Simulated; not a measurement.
Two states of VF₃

```
V F
1.0
     5.08514    0.00000    0.00000
     2.48657   -4.34549    0.00000
     0.00000    0.00000   20.18632
V F
2 6
Direct
  0.96697 0.95183 0.42108
  0.31068 0.29267 0.52789
  0.39680 0.95372 0.57892
  0.98539 0.57515 0.57587
  0.59106 0.35386 0.57235
  0.25366 0.61720 0.46804
  0.64142 0.00912 0.47068
  0.03134 0.22889 0.47022
```

The numbers come from plane-wave PAW DFT: PBE, with U_eff = 3.57 eV on V d (all-electron-ortho-atomic projectors), dipole correction along c, 420 eV, 4×4×1 (shifted by 0.5, 0, 0 steps) k points, fermi-dirac occupations (width 0.1 eV). Nothing was relaxed.

State A: V1 up, V2 up (collinear spin). State B: V1 up, V2 down (collinear spin).

Question: Compare the two self-consistent states.

Answer: They are level within 1 meV an atom.

```json
{"state": "A", "free energy (meV/atom)": "0.8", "largest moment in a small sphere (μB)": "1.91", "net moment (μB/cell)": "4.00", "gap on mesh (eV)": "0.38", "pressure (GPa)": "0.9", "largest force (eV/Å)": "7.45"}
{"state": "B", "free energy (meV/atom)": "0.0", "largest moment in a small sphere (μB)": "1.91", "net moment (μB/cell)": "2.08", "gap on mesh (eV)": "0.40", "pressure (GPa)": "0.9", "largest force (eV/Å)": "7.48"}
```

Origin: a slab in vacuum, so it need not be a known compound. Caveats: the exchange-correlation potential is rough where the density is thin; an odd or shifted mesh can miss the band edges, so this level's true gap may be smaller; atoms or cell far from equilibrium; stress is the mean over slab and vacuum.

Of two timed runs behind this (inputs of 8 atoms), the shorter needed 90 s of wall time and the longer 2.5 min, on one thread (processor not recorded). The program was a development build.
